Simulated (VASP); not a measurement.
## BPt: equilibrium volume by level of theory

Symmetry: I4/mmm, No. 139, tetragonal system. The conventional cell has a = 3.223 Å, b = 3.223 Å, c = 4.503 Å, α = 90.00°, β = 90.00°, γ = 90.00°. B (site symmetry 4/mmm) is surrounded by 6 Pt at 2.25 to 2.28 Å. Pt (site symmetry 4/mmm) is surrounded by 6 B at 2.25 to 2.28 Å.

| rung | level | program and potentials | cutoff (eV) | k mesh | smearing | equilibrium volume (Å³/atom) | notes |
| --- | --- | --- | --- | --- | --- | --- | --- |
| GGA | PBE | VASP, PBE PAW files B, Pt, 600 eV | 600 | 12 × 12 × 12 | gaussian 0.05 | 11.65 | - |
| meta-GGA | SCAN | VASP, PBE PAW files B, Pt, 600 eV | 600 | 12 × 12 × 12 | gaussian 0.05 | 11.22 | potentials made for PBE |
| meta-GGA | r2SCAN | VASP, PBE PAW files B, Pt, 600 eV | 600 | 12 × 12 × 12 | gaussian 0.05 | 11.55 | potentials made for PBE |
| meta-GGA + dispersion | r2SCAN+D3(BJ) | VASP, PBE PAW files B, Pt, 600 eV | 600 | 12 × 12 × 12 | gaussian 0.05 | 11.40 | potentials made for PBE |
| hybrid | r2SCANh | VASP, PBE PAW files B, Pt, 600 eV | 600 | 6 × 6 × 6 | gaussian 0.05 | 11.37 | coarse mesh; potentials made for PBE |

Task: relaxation of cell and atoms. All rows: no spin polarisation. Smearing widths are in eV. For a metal such meshes aren't converged. Meshes differ between rows, which moves values too. Meshes are those of the run's cell of 2 atoms unless a note names another. Relaxations start from the cell shown or near it and stop with a little pressure left. Runs on faulty files, with rough fits or with known faults for this quantity aren't shown. No row holds spin-orbit coupling.

By rung: GGA 11.65; meta-GGA 11.22 to 11.55; meta-GGA + dispersion 11.40; hybrid on coarse meshes 11.37 (Å³/atom).

Wall-clock times with 2 atoms in the input: PBE cell relaxation, 2.5 min; r2SCAN+D3(BJ) cell relaxation, 13 min; r2SCAN cell relaxation, 15 min; SCAN cell relaxation, 18 min; r2SCANh cell relaxation, 81 min. They ran on one MPI rank of Intel Xeon Platinum 8375C (Ice Lake) or Intel Xeon Platinum 8488C (Sapphire Rapids). Launch command: `mpirun -np 1 vasp_std > vasp.out`. The times give a sense of scale, and aren't a controlled comparison. The hosts were shared with other jobs, which can slow a run.
